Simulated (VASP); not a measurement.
Here is a VASP 6.6.1 calculation.

The input POSCAR:

```
Ga2SbAs
1.0
    4.4110545831      0.0000000000      0.0000000000
    0.0000000000      4.4110545831      0.0000000000
    0.0000000000      0.0000000000      6.2252528976
As Ga Sb
1 2 1
Direct
    0.0000000000      0.0000000000      0.0000000000
    0.0000000000      0.5000000000      0.7653903088
    0.5000000000      0.0000000000      0.2346096912
    0.5000000000      0.5000000000      0.5000000000
```

File INCAR.step1:

```
ALGO     = Normal         # electronic algorithm
EDIFF    = 1E-4           # SCF threshold, eV
ENCUT    = 520            # plane-wave cutoff, eV
GGA      = PE             # functional
ISMEAR   = -1             # smearing method
LASPH    = T              # aspherical terms in the spheres
LCHARG   = F              # write CHGCAR
LREAL    = F              # projectors in reciprocal space
LWAVE    = T              # write WAVECAR
NBANDS   = 26             # bands
NELM     = 100            # most SCF steps
PREC     = Accurate       # precision mode
SIGMA    = 0.02           # smearing width, eV
```

Contents of INCAR.step2:

```
ALGO     = Normal         # electronic algorithm
EDIFF    = 1E-6           # SCF threshold, eV
ENCUT    = 520            # plane-wave cutoff, eV
ISIF     = 2              # what is computed and relaxed
ISMEAR   = -1             # smearing method
ISTART   = 1            
LASPH    = T              # aspherical terms in the spheres
LCHARG   = T              # write CHGCAR
LELF     = T              # ELF
LMIXTAU  = T            
LREAL    = F              # projectors in reciprocal space
LVHAR    = T            
LWAVE    = F              # write WAVECAR
METAGGA  = R2SCAN         # meta-GGA
NBANDS   = 26             # bands
NELM     = 100            # most SCF steps
PREC     = Accurate       # precision mode
SIGMA    = 0.02           # smearing width, eV
```

File KPOINTS:

```
k-points
0
Gamma
  6 6 4
```

Potentials or basis: VASP PAW PBE potentials, release 64 (As, Ga_d, Sb).

Command:

```bash
$ cat potpaw_PBE.64/As/POTCAR potpaw_PBE.64/Ga_d/POTCAR potpaw_PBE.64/Sb/POTCAR > POTCAR
$ cp INCAR.step1 INCAR
$ mpirun -np 1 vasp_std > vasp.out
$ cp INCAR.step2 INCAR
$ mpirun -np 1 vasp_std > vasp.out
```

(1) Estimate the band gap on the k mesh.

(2) Estimate the pressure.

Answers

(1) none (metal or under the smearing width).

(2) -6.7 GPa.

Caveat: the PAW data sets were made with another functional, which shifts forces and pressure a little.

Run time: the r2SCAN single point behind this (4 atoms in its input) took 3.3 min of wall time on one MPI rank of Intel Xeon Platinum 8488C (Sapphire Rapids). The host was shared with other jobs.
